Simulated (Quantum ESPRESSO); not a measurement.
# NiO (Pm-3m) in Quantum ESPRESSO: single point with B86bPBE

Aim: the single point of NiO with B86bPBE.

Program: Quantum ESPRESSO 7.5. These are calculated values, not measurements. Logs are shortened: lines on timing, memory, paths and dates and some standing lists are left out, and cuts for length are marked.

**1. The undisturbed crystal**

Symmetry: Pm-3m, No. 221, cubic system. Conventional cell: a = 2.505 Å, b = 2.505 Å, c = 2.505 Å, α = 90.00°, β = 90.00°, γ = 90.00°. Around Ni (site symmetry m-3m) lie 8 O at 2.17 Å. O (site symmetry m-3m) is surrounded by 8 Ni at 2.17 Å.

Measurements of this composition are mostly on another form, of space group No. 225.

**2. Single point, B86bPBE (atoms moved at random, drawn with an rms of 0.1 Å)**

The input, pw.in:

```
&CONTROL
  calculation = 'scf'
  prefix = 'pwscf'
  outdir = './tmp'
  pseudo_dir = './pseudo'
  tprnfor = .true.
  tstress = .true.
  disk_io = 'low'
/
&SYSTEM
  ibrav = 0
  nat = 2
  ntyp = 2
  ecutwfc = 70
  nbnd = 19
  input_dft = 'b86bpbe'
  occupations = 'smearing'
  smearing = 'fd'
  degauss = 0.00367493
/
&ELECTRONS
  conv_thr = 4d-10
  electron_maxstep = 120
  mixing_beta = 0.5
  diagonalization = 'cg'
  startingwfc = 'atomic'
/
ATOMIC_SPECIES
Ni    58.6934 28_Ni_18_1.7_2.2_pbe_n_v1.0.upf
O     15.9990 08_O_6_1.2_1.4_pbe_n_v1.0.upf
CELL_PARAMETERS angstrom
   2.5046153800    0.0000000000    0.0000000000
   0.0000000000    2.5046153800    0.0000000000
   0.0000000000    0.0000000000    2.5046153800
ATOMIC_POSITIONS crystal
Ni     0.0088300000   -0.0081690000   -0.0019200000
O      0.5136970000    0.4937510000    0.4995840000
K_POINTS automatic
6 6 6 0 0 0
```

The input, scf2.in:

```
&CONTROL
  calculation = 'scf'
  prefix = 'pwscf'
  outdir = './tmp'
  pseudo_dir = './pseudo'
  tprnfor = .true.
  tstress = .true.
  disk_io = 'low'
/
&SYSTEM
  ibrav = 0
  nat = 2
  ntyp = 2
  ecutwfc = 70
  nbnd = 19
  input_dft = 'b86bpbe'
  occupations = 'smearing'
  smearing = 'fd'
  degauss = 0.00367493
/
&ELECTRONS
  conv_thr = 1d-11
  electron_maxstep = 120
  mixing_beta = 0.5
  diagonalization = 'cg'
  startingwfc = 'file'
  startingpot = 'file'
/
ATOMIC_SPECIES
Ni    58.6934 28_Ni_18_1.7_2.2_pbe_n_v1.0.upf
O     15.9990 08_O_6_1.2_1.4_pbe_n_v1.0.upf
CELL_PARAMETERS angstrom
   2.5046153800    0.0000000000    0.0000000000
   0.0000000000    2.5046153800    0.0000000000
   0.0000000000    0.0000000000    2.5046153800
ATOMIC_POSITIONS crystal
Ni     0.0088300000   -0.0081690000   -0.0019200000
O      0.5136970000    0.4937510000    0.4995840000
K_POINTS automatic
6 6 6 0 0 0
```

Potentials or basis: SPMS 1.0 PBE.

Run with:

```
$ OMP_NUM_THREADS=1 pw.x -in pw.in > pw.out
$ OMP_NUM_THREADS=1 pw.x -in scf2.in > scf2.out
```

pw.out:

```text
This program is part of the open-source Quantum ESPRESSO suite
     for quantum simulation of materials; please cite
         "P. Giannozzi et al., J. Phys.:Condens. Matter 21 395502 (2009);
         "P. Giannozzi et al., J. Phys.:Condens. Matter 29 465901 (2017);
         "P. Giannozzi et al., J. Chem. Phys. 152 154105 (2020);
     in publications or presentations arising from this work. More details at

     IMPORTANT: XC functional enforced from input :
     Exchange-correlation= B86BPBE
                           (   1   4  22   4   0   0   0)
     Any further DFT definition will be discarded
     Please, verify this is what you really want

     G-vector sticks info
     --------------------
     sticks:   dense  smooth     PW     G-vecs:    dense   smooth      PW
     Sum         497     497    161                 8385     8385    1551

     Using Slab Decomposition

     bravais-lattice index     =            0
     lattice parameter (alat)  =       4.7330  a.u.
     unit-cell volume          =     106.0278 (a.u.)^3
     number of atoms/cell      =            2
     number of atomic types    =            2
     number of electrons       =        24.00
     number of Kohn-Sham states=           19
     kinetic-energy cutoff     =      70.0000  Ry
     charge density cutoff     =     280.0000  Ry
     scf convergence threshold =      4.0E-10
     mixing beta               =       0.5000
     number of iterations used =            8  plain     mixing
     Exchange-correlation= B86BPBE
                           (   1   4  22   4   0   0   0)

     celldm(1)=   4.733037  celldm(2)=   0.000000  celldm(3)=   0.000000
     celldm(4)=   0.000000  celldm(5)=   0.000000  celldm(6)=   0.000000

     crystal axes: (cart. coord. in units of alat)
               a(1) = (   1.000000   0.000000   0.000000 )
               a(2) = (   0.000000   1.000000   0.000000 )
               a(3) = (   0.000000   0.000000   1.000000 )

     reciprocal axes: (cart. coord. in units 2 pi/alat)
               b(1) = (  1.000000  0.000000  0.000000 )
               b(2) = (  0.000000  1.000000  0.000000 )
               b(3) = (  0.000000  0.000000  1.000000 )

     PseudoPot. # 1 for Ni read from file:
     28_Ni_18_1.7_2.2_pbe_n_v1.0.upf
     Pseudo is Norm-conserving + core correction, Zval = 18.0
     Generated using ONCVPSP code by D. R. Hamann
     Using radial grid of 1370 points,  6 beta functions with:
                l(1) =   0
                l(2) =   0
                l(3) =   1
                l(4) =   1
                l(5) =   2
                l(6) =   2

     PseudoPot. # 2 for O  read from file:
     08_O_6_1.2_1.4_pbe_n_v1.0.upf
     Pseudo is Norm-conserving + core correction, Zval =  6.0
     Generated using ONCVPSP code by D. R. Hamann
     Using radial grid of  934 points,  5 beta functions with:
                l(1) =   0
                l(2) =   0
                l(3) =   1
                l(4) =   1
                l(5) =   2

     atomic species   valence    mass     pseudopotential
     Ni               18.00    58.69340     Ni( 1.00)
     O                 6.00    15.99900     O ( 1.00)

     No symmetry found

   Cartesian axes

     site n.     atom                  positions (alat units)
         1        Ni     tau(   1) = (   0.0088300  -0.0081690  -0.0019200  )
         2        O      tau(   2) = (   0.5136970   0.4937510   0.4995840  )

     number of k points=   112  Fermi-Dirac smearing, width (Ry)=  0.0037

     Number of k-points >= 100: set verbosity='high' to print them.

     Dense  grid:     8385 G-vectors     FFT dimensions: (  25,  25,  25)

     Check: negative core charge=   -0.000007

     Initial potential from superposition of free atoms

     starting charge      23.9998, renormalised to      24.0000
     Starting wfcs are   14 atomic +    5 random wfcs

     Self-consistent Calculation

     iteration #  1     ecut=    70.00 Ry     beta= 0.50
     CG style diagonalization
     ethr =  1.00E-02,  avg # of iterations =  3.9

     Threshold (ethr) on eigenvalues was too large:
     Diagonalizing with lowered threshold

     CG style diagonalization
     ethr =  3.97E-04,  avg # of iterations =  2.5

     total energy              =    -345.58924747 Ry
     estimated scf accuracy    <       0.06812098 Ry

     iteration #  2     ecut=    70.00 Ry     beta= 0.50
     CG style diagonalization
     ethr =  2.84E-04,  avg # of iterations =  3.2

     total energy              =    -345.59618644 Ry
     estimated scf accuracy    <       0.02681115 Ry

     iteration #  3     ecut=    70.00 Ry     beta= 0.50
     CG style diagonalization
     ethr =  1.12E-04,  avg # of iterations =  3.1

     total energy              =    -345.60208741 Ry
     estimated scf accuracy    <       0.03195908 Ry

     iteration #  4     ecut=    70.00 Ry     beta= 0.50
     CG style diagonalization
     ethr =  1.12E-04,  avg # of iterations =  3.0

     total energy              =    -345.60538852 Ry
     estimated scf accuracy    <       0.00070360 Ry

     iteration #  5     ecut=    70.00 Ry     beta= 0.50
     CG style diagonalization
     c_bands:  1 eigenvalues not converged
     ethr =  2.93E-06,  avg # of iterations =  4.3

     total energy              =    -345.60553135 Ry
     estimated scf accuracy    <       0.00097223 Ry

     iteration #  6     ecut=    70.00 Ry     beta= 0.50
     CG style diagonalization
     ethr =  2.93E-06,  avg # of iterations =  3.0

     total energy              =    -345.60553458 Ry
     estimated scf accuracy    <       0.00010738 Ry

     iteration #  7     ecut=    70.00 Ry     beta= 0.50
     CG style diagonalization
     ethr =  4.47E-07,  avg # of iterations =  4.0

     total energy              =    -345.60559126 Ry
     estimated scf accuracy    <       0.00039176 Ry

     iteration #  8     ecut=    70.00 Ry     beta= 0.50
     CG style diagonalization
     ethr =  4.47E-07,  avg # of iterations =  3.2

     total energy              =    -345.60559715 Ry
     estimated scf accuracy    <       0.00008902 Ry

     iteration #  9     ecut=    70.00 Ry     beta= 0.50
     CG style diagonalization
     ethr =  3.71E-07,  avg # of iterations =  3.0

     total energy              =    -345.60557854 Ry
     estimated scf accuracy    <       0.00003956 Ry
[... 68 lines left out ...]
     total energy              =    -345.60559215 Ry
     estimated scf accuracy    <          1.1E-09 Ry

     iteration # 20     ecut=    70.00 Ry     beta= 0.50
     CG style diagonalization
     ethr =  4.45E-12,  avg # of iterations =  3.0

     total energy              =    -345.60559215 Ry
     estimated scf accuracy    <          1.3E-09 Ry

     iteration # 21     ecut=    70.00 Ry     beta= 0.50
     CG style diagonalization
     ethr =  4.45E-12,  avg # of iterations =  3.0

     total energy              =    -345.60559215 Ry
     estimated scf accuracy    <          1.8E-09 Ry

     iteration # 22     ecut=    70.00 Ry     beta= 0.50
     CG style diagonalization
     ethr =  4.45E-12,  avg # of iterations =  3.2

     End of self-consistent calculation

     Number of k-points >= 100: set verbosity='high' to print the bands.

     the Fermi energy is    18.5148 ev

!    total energy              =    -345.60559215 Ry
     estimated scf accuracy    <          2.1E-10 Ry
     smearing contrib. (-TS)   =      -0.00141992 Ry
     internal energy E=F+TS    =    -345.60417223 Ry

     The total energy is F=E-TS. E is the sum of the following terms:
     one-electron contribution =    -127.95600343 Ry
     hartree contribution      =      80.84838423 Ry
     xc contribution           =     -46.09374569 Ry
     ewald contribution        =    -252.40280734 Ry

     convergence has been achieved in  22 iterations

     Forces acting on atoms (cartesian axes, Ry/au):

     atom    1 type  1   force =     0.00068156    0.00033875    0.00023529
     atom    2 type  2   force =    -0.00068156   -0.00033875   -0.00023529

     Total force =     0.001127     Total SCF correction =     0.000000

     Computing stress (Cartesian axis) and pressure

          total   stress  (Ry/bohr**3)                   (kbar)     P=      218.54
   0.00148538   0.00000030   0.00000024          218.51        0.04        0.03
   0.00000030   0.00148576   0.00000009            0.04      218.56        0.01
   0.00000024   0.00000009   0.00148575            0.03        0.01      218.56

=------------------------------------------------------------------------------=
   JOB DONE.
=------------------------------------------------------------------------------=
```

It took 58 s on 1 thread of Arm Neoverse V2, shared host; peak memory 0.09 GiB.

Results:

```
Free energy            : -4702.2036 eV
Largest force          : 0.020 eV/Å
Band gap on the k mesh : none (metal or under the smearing width)
```

Forces in eV/Å, atoms in the order of the input:
```
Ni   0.018  0.009  0.006
O   -0.018 -0.009 -0.006
```

Levels at points of the mesh, in eV from the Fermi level:
```tsv
k point	band 9	band 10	band 11	band 12	band 13	band 14	band 15	band 16
(0.00, 0.00, 0.00)	-2.85	-2.84	-0.84	-0.84	-0.84	2.09	16.87	16.88
(0.00, 0.00, -0.50)	-2.86	-0.74	-0.29	0.81	0.81	7.64	9.62	17.62
(0.00, -0.50, -0.50)	-1.83	-1.53	-1.53	-1.52	-0.12	6.93	12.82	12.82
(-0.50, -0.50, -0.50)	-0.08	-0.08	1.04	1.04	1.04	7.69	7.69	7.69
(-0.50, 0.00, 0.00)	-2.86	-0.74	-0.29	0.81	0.81	7.64	9.62	17.62
(0.00, -0.50, 0.00)	-2.86	-0.74	-0.29	0.81	0.81	7.64	9.62	17.62
(-0.50, 0.00, 0.50)	-1.83	-1.53	-1.53	-1.51	-0.12	6.93	12.82	12.82
(-0.50, 0.50, 0.00)	-1.83	-1.53	-1.53	-1.51	-0.12	6.93	12.82	12.82
```

Caveat: the k mesh is coarse (spacing up to 0.42 Å⁻¹), so the values aren't converged; the potentials were made for another functional, which shifts forces and pressure; the cutoff is too short for stress, so the log's stress isn't used; the run has no spin polarisation; semilocal functionals often make such compounds metallic where correlation or magnetic order opens a gap, which also shifts bond lengths. Spin polarisation is off, so any magnetic state and its effect on volume and gap are missing.
